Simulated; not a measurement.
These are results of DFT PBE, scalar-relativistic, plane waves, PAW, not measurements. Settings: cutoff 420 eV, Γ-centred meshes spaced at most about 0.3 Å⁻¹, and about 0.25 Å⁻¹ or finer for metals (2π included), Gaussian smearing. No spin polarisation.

Each guess is relaxed in cell and atoms at zero pressure, on a coarse mesh first where it starts far from rest and then on a converged one. The steps can't lower the symmetry of the start, but it can rise. Energies are static (0 K, no zero-point motion).

Two unrelaxed guesses for CdSe4:

A.

```xyz
5
Lattice="3.5320 0.0000 0.0000 -1.7660 3.0588 0.0000 0.0000 0.0000 11.3569" Properties=species:S:1:pos:R:3 pbc="T T T"
Cd    0.0000    0.0000    0.0000
Se    0.0000    2.0392    9.8335
Se    0.0000    2.0392    4.2793
Se    1.7660    1.0196    1.5234
Se    1.7660    1.0196    7.0776
```

B.

```xyz
5
Lattice="5.1826 0.0000 0.0000 0.0000 5.1826 0.0000 0.0000 0.0000 5.1826" Properties=species:S:1:pos:R:3 pbc="T T T"
Cd    2.5913    2.5913    2.5913
Se    0.0000    0.0000    0.0000
Se    2.5913    2.5913    0.0000
Se    2.5913    0.0000    2.5913
Se    0.0000    2.5913    2.5913
```

Question: Do they relax into the same structure? If not, which is lower?

Answer: No. A ends lower, by 0.70 eV/atom. A: P-3m1 at 24.5 Å³/atom → P-3m1 at 23.5 Å³/atom; B: Pm-3m at 27.8 Å³/atom → Pm-3m at 27.7 Å³/atom. Counting Se atoms around Cd (those within 1.25 times the shortest such distance or 1.15 times the sum of covalent radii, 1.27 where that leaves under three), the end of A and the end of B both have Cd 6. End of A. Conventional cell: a = 3.889 Å, c = 8.963 Å. Cd has 6 Se at 2.80 Å; around Se on its first site lie 3 Cd at 2.80 Å and 3 Se at 3.00 Å; Se on its second site is surrounded by 3 Se at 2.78 Å and 3 Se at 3.00 Å. End of B. Conventional cell: a = 5.175 Å. Around Cd lie 6 Se at 2.59 Å; Se on a site of symmetry m-3m is surrounded by 12 Se at 3.66 Å (long against the sum of covalent radii); around Se on a site of symmetry 4/mmm lie 2 Cd at 2.59 Å and 12 Se at 3.66 Å.

Ends held by symmetry can be saddle points. Neither end is the lowest form computed: that has space group P2_1/c (No. 14) and lies 166 meV/atom below the better end. Even the lowest of the cells shown lies +0.10 eV/atom against the elements. Se stands nearly free of neighbours here, and without spin polarisation the energy of such atoms comes out too high. Some types were kept out of the candidates beforehand, so the set may lack a known form.
